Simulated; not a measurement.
These are results of an electronic-structure code, DFT PBE, scalar-relativistic, plane waves, PAW, and for the lanthanide a 4f-in-core norm-conserving potential, not measurements. Cutoff 660 eV, Γ-centred meshes of about 0.25 Å⁻¹ or finer for metals and 0.3 Å⁻¹ for insulators (2π included), Gaussian smearing. No spin polarisation.

These are static total energies at zero pressure.

Compare these two cells of NdHf3, each relaxed at this level.

A.

```yaml
crystal:
  lattice:
    - [3.21346, 0.00000, 0.00000]
    - [0.00000, 3.21346, 0.00000]
    - [0.00000, 0.00000, 9.70901]
  atoms:
    - { symbol: Nd, position: [0.00000, 0.00000, 0.00000] }
    - { symbol: Hf, position: [0.50000, 0.50000, 0.72167] }
    - { symbol: Hf, position: [0.00000, 0.00000, 0.50000] }
    - { symbol: Hf, position: [0.50000, 0.50000, 0.27833] }
```

B.

```yaml
crystal:
  lattice:
    - [4.61930, 0.00000, 0.00000]
    - [0.00000, 4.61930, 0.00000]
    - [0.00000, 0.00000, 4.61930]
  atoms:
    - { symbol: Nd, position: [0.00000, 0.00000, 0.00000] }
    - { symbol: Hf, position: [0.00000, 0.50000, 0.50000] }
    - { symbol: Hf, position: [0.50000, 0.00000, 0.50000] }
    - { symbol: Hf, position: [0.50000, 0.50000, 0.00000] }
```

Problem. Which placement of the atoms is lower in energy, and by how much?

Solution. A is lower, by 89 meV/atom. The two share one framework of sites and differ in which element sits where. A has Nd and Hf ordered on fcc sites, space group P4/mmm (No. 123), 25.1 Å³/atom and no gap on its mesh; B has the Cu3Au (L1_2) type, space group Pm-3m (No. 221), 24.6 Å³/atom and no gap. Counting all near atoms (those within 1.25 times the shortest distance at each site), A and B both have Nd 12, Hf 12. Even the lower one lies +0.14 eV/atom against the reference forms of the elements (uncorrected), so neither is stable at this level. In A, around Nd lie 4 Nd at 3.21 Å and 8 Hf at 3.53 Å; Hf on a site of symmetry 4mm has 8 Hf at 3.13–3.21 Å and 4 Nd at 3.53 Å; Hf on a site of symmetry 4/mmm is surrounded by 12 Hf at 3.13–3.21 Å. In B, around Nd lie 12 Hf at 3.27 Å; Hf has 4 Nd at 3.27 Å and 8 Hf at 3.27 Å. Both come from trial cells of a structure search, whose lowest cell (P-6m2, 24.8 Å³/atom) lies 25 meV/atom below the lower of the two.

These runs have no spin–orbit coupling, which can matter for Hf. Cells relaxed within their symmetry can be saddle points.

The lanthanide is trivalent by construction, without f bands, f moments or other valences.

Run times: 3 of the runs behind this (PBE cell relaxation; inputs of 4 atoms) needed 88 s to 5 min of wall time each, on one thread of Arm Neoverse V2. Launch command: `dft run input.yaml --threads 1 --pin off --max-ram 2816MiB --backend cpu --events-out ev --progress --plain --runs-dir out`. The hosts were shared with other jobs. The program was a development build.
